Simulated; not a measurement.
Input

```yaml
crystal:
  lattice:
    - [-3.1999731131, 3.1999731131, 3.1999731131]
    - [3.1999731131, -3.1999731131, 3.1999731131]
    - [3.1999731131, 3.1999731131, -3.1999731131]
  atoms:
    - { symbol: Cs, position: [0.0, 0.0, 0.0] }
hamiltonian:
  xc: rpbe
  pseudopotentials:
    kind: paw_fr
    paw:
      Cs: "pseudopotentials/Cs.paw"
basis:
  ecutwfc: 420
  fft_grid_basis: typed
kpoints:
  mp_grid: { grid: [7, 7, 7], shift: [0, 0, 0] }
magnetization:
  noncollinear: true
  spin_orbit: true
scf:
  occupations: { method: fermi_dirac, width: 0.1 }
```

Output

```
Engine: dft, x86_64-unknown-linux-gnu
Pseudopotentials: kind: paw_fr
Pseudopotential: Cs, paw_fr, valence charge 9, recommended cutoff 420 eV (normal) 
Functional definition: RPBE
  parameter kappa = 0.804
  parameter beta = 0.06672455060314922
  exchange = rpbe_x(kappa = kappa, mu = beta*pi^2/3)
  correlation = pbe_c(beta = beta)
non-collinear run that drives no moment, with spin-orbit: no starting moment large enough to seed its density (crystal.atoms[].spin), no starting occupations that ask for one, no magnetisation constraint and no magnetic field, so the semilocal B_xc is pinned to zero
Crystal: 1 atoms, lattice volume = 131.069 Å³
Basis set: ecut = 420 eV, 2587 PW (Γ)
Bands: 18, of which v1, the nominal top of the filled ones, is band 9 counted from 1 (8 counted from 0)
Symmetry: 48 space group operations + 48 with time reversal
Magnetic group: BNS 229.141 (UNI 1643), of the structure as read, at distance tolerance 5.1e-5 Å
k-points: 20 of 343
Projection manifold: j_resolved (fully-relativistic pseudo-atomic orbitals)
Non-local potential: Cs, projectors of the file, l = 0: 3, l = 1: 4, l = 2: 4, l = 3: 4
PAW form: soft (Blöchl's): semilocal exchange-correlation on the pseudo side does not see the compensation charge
PAW frozen core: Cs, regenerated for the run's functional, and the local potential with it (the file was generated under x = pbe(κ = 0.804, μ = 0.2195149727645171), c = pbe(β = 0.06672455060314922))
PAW one-centre angular grid: Cs, 194 points (default); XC on 64 Gauss nodes
Initial density: superposition of atomic densities (chi_scale 0.1, normalization cell)
Initial wavefunctions: pseudopotential atomic-orbital guess
Functional: x = rpbe, c = pbe(β = 0.06672455060314922)
SCF iter   1: F=—  HF=-5684.681907 eV  |F-HF|=—  |Δ(HF+E_count)|=         —  Δρ=2.13e-3  dr2=1.87e-2  dr2_m=0.00e0 (ungated)  ethr=3.10e-3  |M|=0.00e0 ∫|m|=0.00e0 μB  |m|>n=0.0e0 m-floor=0.0e0 τ_xc=0.0e0  β_m=0.30  ⟨swp⟩=7.4  Hψ=1182  notcnv=0
spin=Noncollinear: Kerker preconditioning applied to the charge; magnetization (m_x, m_y, m_z) channels mix plain (no charge-response kernel on spin).
SCF iter   2: F=—  HF=-5684.682598 eV  |F-HF|=—  |Δ(HF+E_count)|=   6.91e-4  Δρ=1.65e-3  dr2=1.27e-2  dr2_m=0.00e0 (ungated)  ethr=2.07e-4  |M|=0.00e0 ∫|m|=0.00e0 μB  |m|>n=0.0e0 m-floor=0.0e0 τ_xc=0.0e0  β_m=0.56  ⟨swp⟩=1.2  Hψ=265  notcnv=0
SCF iter   3: F=—  HF=-5684.684628 eV  |F-HF|=—  |Δ(HF+E_count)|=   2.03e-3  Δρ=6.49e-4  dr2=1.65e-3  dr2_m=0.00e0 (ungated)  ethr=1.41e-4  |M|=0.00e0 ∫|m|=0.00e0 μB  |m|>n=0.0e0 m-floor=0.0e0 τ_xc=0.0e0  β_m=0.82  ⟨swp⟩=2.1  Hψ=342  notcnv=0
SCF iter   4: F=—  HF=-5684.685377 eV  |F-HF|=—  |Δ(HF+E_count)|=   7.49e-4  Δρ=2.15e-4  dr2=3.41e-5  dr2_m=0.00e0 (ungated)  ethr=1.83e-5  |M|=0.00e0 ∫|m|=0.00e0 μB  |m|>n=0.0e0 m-floor=0.0e0 τ_xc=0.0e0  β_m=0.79  ⟨swp⟩=2.4  Hψ=268  notcnv=0
SCF iter   5: F=—  HF=-5684.685404 eV  |F-HF|=—  |Δ(HF+E_count)|=   2.74e-5  Δρ=3.98e-5  dr2=2.37e-6  dr2_m=0.00e0 (ungated)  ethr=3.79e-7  |M|=0.00e0 ∫|m|=0.00e0 μB  |m|>n=0.0e0 m-floor=0.0e0 τ_xc=0.0e0  β_m=0.89  ⟨swp⟩=2.9  Hψ=272  notcnv=0
SCF iter   6: F=—  HF=-5684.685409 eV  |F-HF|=—  |Δ(HF+E_count)|=   4.60e-6  Δρ=9.71e-6  dr2=2.36e-7  dr2_m=0.00e0 (ungated)  ethr=2.63e-8  |M|=0.00e0 ∫|m|=0.00e0 μB  |m|>n=0.0e0 m-floor=0.0e0 τ_xc=0.0e0  β_m=0.95  ⟨swp⟩=3.0  Hψ=284  notcnv=0
SCF iter   7: F=-5684.685409 eV  HF=-5684.685409 eV  |F-HF|=1.07e-8  |Δ(HF+E_count)|=   6.62e-7  Δρ=1.62e-6  dr2=3.19e-9  dr2_m=0.00e0 (ungated)  ethr=1.11e-9  |M|=0.00e0 ∫|m|=0.00e0 μB  |m|>n=0.0e0 m-floor=0.0e0 τ_xc=0.0e0  ⟨swp⟩=2.5  Hψ=363  notcnv=0
SCF 1 converged in 7 iterations: F = -5684.685409 eV  dr2 = 3.19e-9
SCF converged after 7 iterations
Magnetization: |M| = 0.0000 μB,  M = (+0.0000, +0.0000, +0.0000) μB
Absolute magnetization: 0.0000 μB (∫|m|)
  site 0: m = (+0.0000, +0.0000, +0.0000) μB, |m| = 0.0000 μB  (R = 2.29 Å)
Free energy (F): -5684.685409 eV
Harris-Foulkes:  -5684.685409 eV  (|F-HF|=1.07e-8)
Internal energy: -5684.645869 eV  (E = F + TS)
E sigma→0 (E₀):  -5684.665639 eV
Entropy (-TS):   -0.039540 eV (-39.540 meV/atom)
Fermi energy:    1.829452 eV
--- Per-component energies (eV) ---
  E_band       = -96.972705
  E_kinetic    = 140.918944
  E_local      = -417.914536  (includes V_loc(G=0)·N_el)
  E_nonlocal   = 29.557897
  E_hartree    = 147.661450
  E_xc         = -173.378030
  E_vxc        = -124.423356  (∫ρ·V_xc dr)
  E_paw        = -5079.819289  (= ΣΔE_a)
  E_vpaw       = -20.434561  (= ΣTr[D̂ρ^β])
  E_aug_tail   = -0.000001  (compensation charges beyond the density's cutoff)
  E_ewald      = -331.619770
  E_core_change = -0.052533  (= ΣΔE_core)
  E_smearing   = -0.039540  (= −TS)
  E_closure    = 0.000000  (closes the sum)
  Σ components = -5684.685409   (vs F -5684.685409, Δ=0.00e0)
```

Run time: a run of the calculation behind this took 1.9 s on 4 threads (processor not recorded). The program was a development build.
